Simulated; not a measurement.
Level of theory: DFT PBE, scalar-relativistic, plane waves, PAW. All cells share a 420 eV cutoff and Γ-centred k meshes spaced at most about 0.3 Å⁻¹ (about 0.25 or finer for metals, 2π included). No spin polarisation.

Each guess is relaxed in cell and atoms at zero pressure, on a coarse mesh first where it starts far from rest and then on a converged one. The steps can't lower the symmetry of the start, but it can rise. Energies are static (0 K, no zero-point motion).

Two unrelaxed guesses for ScSn₃Se:

A.

```cif
data_structure
_symmetry_space_group_name_H-M 'Pm-3m'
_symmetry_Int_Tables_number 221
_cell_length_a 5.4015
_cell_length_b 5.4015
_cell_length_c 5.4015
_cell_angle_alpha 90.000
_cell_angle_beta 90.000
_cell_angle_gamma 90.000
_cell_volume 157.59
loop_
_atom_site_label
_atom_site_type_symbol
_atom_site_symmetry_multiplicity
_atom_site_Wyckoff_symbol
_atom_site_fract_x
_atom_site_fract_y
_atom_site_fract_z
_atom_site_occupancy
Sc1 Sc 1 b 0.50000 0.50000 0.50000 1
Sn1 Sn 3 c 0.00000 0.50000 0.50000 1
Se1 Se 1 a 0.00000 0.00000 0.00000 1
```

B.

```cif
data_structure
_symmetry_space_group_name_H-M 'Pm-3m'
_symmetry_Int_Tables_number 221
_cell_length_a 5.1006
_cell_length_b 5.1006
_cell_length_c 5.1006
_cell_angle_alpha 90.000
_cell_angle_beta 90.000
_cell_angle_gamma 90.000
_cell_volume 132.70
loop_
_atom_site_label
_atom_site_type_symbol
_atom_site_symmetry_multiplicity
_atom_site_Wyckoff_symbol
_atom_site_fract_x
_atom_site_fract_y
_atom_site_fract_z
_atom_site_occupancy
Sc1 Sc 1 a 0.00000 0.00000 0.00000 1
Sn1 Sn 3 c 0.00000 0.50000 0.50000 1
Se1 Se 1 b 0.50000 0.50000 0.50000 1
```

Question: Do they relax into the same structure? If not, which is lower?

Answer: No. B ends lower, by 57 meV/atom. A: Pm-3m at 31.5 Å³/atom → Pm-3m (antiperovskite type) at 34.4 Å³/atom; B: Pm-3m at 26.5 Å³/atom → Pm-3m (antiperovskite type) at 32.0 Å³/atom. Counting Sc or Sn atoms around Se (for each partner element, those within 1.25 times its shortest distance or 1.15 times the sum of covalent radii, where it is the nearest in units of that sum or under 1.3; the shortest distance is added where it is long for a bond), the end of A has Se 12 from 3.9 Å and the end of B has Se 6. End of A. Conventional cell: a = 5.563 Å. Sc is surrounded by 6 Sn at 2.78 Å; around Sn lie 2 Sc at 2.78 Å, 4 Se at 3.93 Å and 8 Sn at 3.93 Å; Se is surrounded by 12 Sn at 3.93 Å (long contacts). End of B. Conventional cell: a = 5.427 Å. Around Sc lie 12 Sn at 3.84 Å; around Sn lie 2 Se at 2.71 Å, 4 Sc at 3.84 Å and 8 Sn at 3.84 Å; around Se lie 6 Sn at 2.71 Å.

Ends held by symmetry can be saddle points. Neither end is the lowest form computed: that has space group P-6m2 (No. 187) and lies 0.79 eV/atom below the better end. Even the lowest of the cells shown lies +0.39 eV/atom against the elements. A magnetic state wasn't ruled out in cells without spin, among them Pm-3m at 32.0 Å³/atom, Pm-3m at 34.4 Å³/atom. Some candidate types were left out of the draw beforehand, so a known form may be missing.
